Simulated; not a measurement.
# P started on a F site in rocksalt LiF, 64 atoms, charge −1

Theory: DFT, PBEsol, PAW, plane waves.

Command:

```sh
dft run in.yaml --threads 7 --pin off --max-ram 13300MiB --runs-dir r --events-out ev --progress --plain
```

The input less its lattice and atoms (starting moments on atoms near the defect: 1 μB in all):

```yaml
crystal:
  symmetry: { detect: false }
kpoints:
  mp_grid: { grid: [1, 1, 1], shift: [0.25, 0.25, 0.25] }
hamiltonian:
  xc: pbesol
total_charge: -1
magnetization:
  spin_polarized: true
scf:
  occupations: { method: fermi_dirac, width: 0.01 }
relax:
  f_tol: 0.03
  max_steps: 80
  escape_saddle: false
  adjacent_minimum: "off"
output:
  forces: true
  eigenvalues: true
  populations: true
  charged_corrections: { epsilon: 9 }
```

Start:

```
F P Li
1.0
     8.01519    0.00000    0.00000
     0.00000    8.01519    0.00000
     0.00000    0.00000    8.01519
F P Li
31 1 32
Direct
  0.24630 0.00331 0.00137
  0.25976 0.00077 0.49830
  0.24787 0.49612 0.00054
  0.74910 0.99702 0.00027
  0.75054 0.99597 0.49714
  0.75071 0.50386 0.99844
  0.74782 0.49752 0.49834
  0.00030 0.24908 0.00590
  0.99960 0.25250 0.50343
  0.00057 0.74949 0.99530
  0.99867 0.75309 0.49785
  0.50119 0.25053 0.00083
  0.49868 0.25235 0.50016
  0.50594 0.74842 0.99973
  0.49594 0.74959 0.50072
  0.00345 0.00259 0.24759
  0.00012 0.99846 0.74978
  0.00157 0.49865 0.25032
  0.99615 0.49876 0.74937
  0.49993 0.00140 0.25057
  0.50367 0.99740 0.74913
  0.49908 0.50251 0.25046
  0.49914 0.50016 0.74965
  0.25596 0.25033 0.24954
  0.25060 0.24706 0.75069
  0.24950 0.74707 0.24774
  0.25035 0.75463 0.74897
  0.75030 0.25192 0.24864
  0.74838 0.24633 0.75158
  0.75225 0.75172 0.25154
  0.74665 0.74684 0.75521
  0.25248 0.50162 0.50041
  0.99960 0.99918 0.99936
  0.00067 0.00052 0.49714
  0.99863 0.49677 0.99554
  0.00046 0.50417 0.49752
  0.49715 0.99986 0.99886
  0.50021 0.00117 0.49774
  0.50489 0.50391 0.00298
  0.50211 0.49655 0.49932
  0.24956 0.24930 0.00034
  0.24830 0.24941 0.49810
  0.25384 0.74556 0.99419
  0.24879 0.75074 0.49732
  0.74293 0.25154 0.99586
  0.74853 0.25569 0.50069
  0.75434 0.74591 0.00612
  0.74910 0.74950 0.50327
  0.24715 0.00142 0.24998
  0.25118 0.00089 0.74649
  0.24763 0.49920 0.24963
  0.25034 0.49920 0.74641
  0.75029 0.00514 0.25052
  0.75073 0.00106 0.74834
  0.75126 0.49726 0.25095
  0.74542 0.49546 0.75242
  0.99943 0.24942 0.25104
  0.00310 0.25323 0.75217
  0.99999 0.75014 0.24811
  0.99731 0.75321 0.74650
  0.50411 0.25108 0.25040
  0.49907 0.24963 0.74709
  0.50331 0.74711 0.24738
  0.49741 0.75129 0.75110
```

Steps:

```csv
step,energy less the first (eV),largest force component (eV/Å)
start,0.000,2.407
1,-1.575,1.502
2,-2.638,0.227
3,-2.701,0.024
```

A structure on the way, about -2.64 eV from the start:

```xyz
64
Lattice="8.0152 0.0000 0.0000 0.0000 8.0152 0.0000 0.0000 0.0000 8.0152" Properties=species:S:1:pos:R:3 pbc="T T T"
F     2.0023    0.0065    0.0045
F     2.0204    0.0031    4.0045
F     1.9992    4.0057    0.0002
F     6.0128    0.0004    0.0006
F     6.0096    8.0151    3.9955
F     6.0172    4.0133    0.0001
F     6.0179    3.9964    3.9972
F     8.0085    1.9981    8.0023
F     7.9386    1.9152    4.0060
F     8.0001    6.0260    8.0093
F     7.8719    6.1573    3.9999
F     4.0358    1.9866    8.0124
F     4.1618    1.8669    4.0056
F     4.0150    6.0118    0.0143
F     4.0851    6.0907    3.9950
F     8.0049    0.0079    1.9919
F     8.0043    0.0132    6.0103
F     7.8648    4.0050    1.8574
F     7.9259    3.9956    6.0973
F     4.0168    7.9976    1.9918
F     4.0317    8.0115    6.0261
F     4.0991    4.0117    1.9178
F     4.1667    3.9997    6.1666
F     2.0114    1.8589    1.8558
F     2.0072    1.9094    6.0978
F     1.9950    6.0973    1.9122
F     2.0124    6.1745    6.1714
F     6.0104    1.9922    1.9840
F     6.0303    1.9922    6.0182
F     6.0002    6.0202    1.9909
F     6.0131    6.0241    6.0143
P     2.0042    4.0147    4.0264
Li    0.0145    0.0034    8.0075
Li    7.9609    0.0155    3.9972
Li    7.9814    4.0028    7.9926
Li    7.8247    4.0899    3.9387
Li    3.9972    8.0074    0.0000
Li    4.0271    7.9946    3.9937
Li    4.0603    4.0172    0.0213
Li    4.1943    3.9102    4.0552
Li    2.0105    1.9690    8.0018
Li    2.0688    1.8188    3.9324
Li    1.9974    6.0382    0.0169
Li    1.9465    6.2054    4.0500
Li    5.9957    2.0076    7.9916
Li    6.0387    1.9929    4.0076
Li    6.0143    5.9969    0.0020
Li    5.9878    6.0567    4.0043
Li    1.9881    7.9993    1.9605
Li    2.0063    0.0184    6.0397
Li    1.9280    3.9629    1.8270
Li    2.0899    4.0511    6.2111
Li    5.9995    0.0067    2.0099
Li    6.0114    0.0141    5.9995
Li    5.9987    3.9885    1.9726
Li    6.0320    4.0130    6.0577
Li    0.0094    2.0183    1.9795
Li    0.0336    2.0302    5.9868
Li    8.0117    5.9927    2.0168
Li    0.0202    6.0214    5.9918
Li    3.9871    1.9992    2.0133
Li    4.0010    2.0225    5.9796
Li    3.9967    5.9839    2.0082
Li    3.9939    6.0006    6.0052
```

End:

```xyz
64
Lattice="8.0152 0.0000 0.0000 0.0000 8.0152 0.0000 0.0000 0.0000 8.0152" Properties=species:S:1:pos:R:3 pbc="T T T"
F     2.0047    0.0013    8.0136
F     2.0110    0.0037    4.0056
F     2.0039    4.0082    0.0028
F     6.0136    8.0140    8.0115
F     6.0106    0.0010    4.0034
F     6.0138    4.0089    8.0139
F     6.0111    4.0046    4.0012
F     8.0025    1.9894    8.0042
F     7.9214    1.9026    3.9966
F     7.9956    6.0323    8.0125
F     7.8689    6.1577    4.0041
F     4.0303    1.9827    8.0132
F     4.1560    1.8611    4.0002
F     4.0236    6.0241    0.0091
F     4.1042    6.1127    4.0086
F     7.9973    8.0142    1.9810
F     8.0022    0.0085    6.0206
F     7.8739    4.0066    1.8563
F     7.9161    4.0125    6.1053
F     4.0243    8.0065    1.9863
F     4.0311    0.0018    6.0278
F     4.1058    3.9992    1.9081
F     4.1523    4.0059    6.1573
F     2.0071    1.8620    1.8604
F     2.0101    1.9126    6.1071
F     2.0008    6.1056    1.9078
F     2.0071    6.1591    6.1546
F     6.0140    1.9814    1.9786
F     6.0222    1.9886    6.0211
F     6.0046    6.0254    1.9888
F     6.0115    6.0313    6.0271
P     2.0031    4.0121    4.0120
Li    8.0040    0.0014    8.0046
Li    7.9431    0.0213    4.0051
Li    7.9523    4.0078    7.9904
Li    7.8144    4.1053    3.9144
Li    4.0194    8.0114    8.0129
Li    4.0701    7.9970    4.0027
Li    4.0779    4.0081    0.0231
Li    4.2085    3.9024    4.0763
Li    1.9956    1.9389    7.9882
Li    2.0841    1.8070    3.8918
Li    2.0112    6.0753    0.0222
Li    1.9220    6.2171    4.1005
Li    6.0202    1.9901    8.0062
Li    6.0356    1.9395    4.0017
Li    6.0065    6.0229    0.0018
Li    5.9876    6.0828    4.0066
Li    2.0045    7.9906    1.9339
Li    2.0006    0.0288    6.0712
Li    1.9146    3.9058    1.8050
Li    2.1071    4.1003    6.2158
Li    6.0043    8.0050    1.9887
Li    6.0175    0.0078    6.0197
Li    5.9918    4.0129    1.9376
Li    6.0326    4.0089    6.0761
Li    0.0016    2.0103    2.0194
Li    0.0355    2.0451    5.9656
Li    0.0245    6.0028    2.0096
Li    0.0121    5.9890    5.9981
Li    4.0057    2.0190    2.0021
Li    3.9879    2.0146    5.9980
Li    3.9738    5.9757    2.0388
Li    4.0002    6.0008    5.9815
```

The run converged.

Time: 46 s of wall time on 7 threads of a Neoverse-V2 processor, on a host shared with other runs; peak host memory 1.6 GiB.

**Question.** How much energy did the relaxation gain, and which atom moved most?

**Answer.** 2.70 eV in 3 steps, from a start with small random displacements; atom 52 (Li) moved 0.27 Å, the median atom 0.07 Å (drift of the whole cell removed).

The moment started at 1 μB and ended at 1.0 μB; no other spin state is shown. The one k point has no symmetry partners, which can distort the end along one axis.
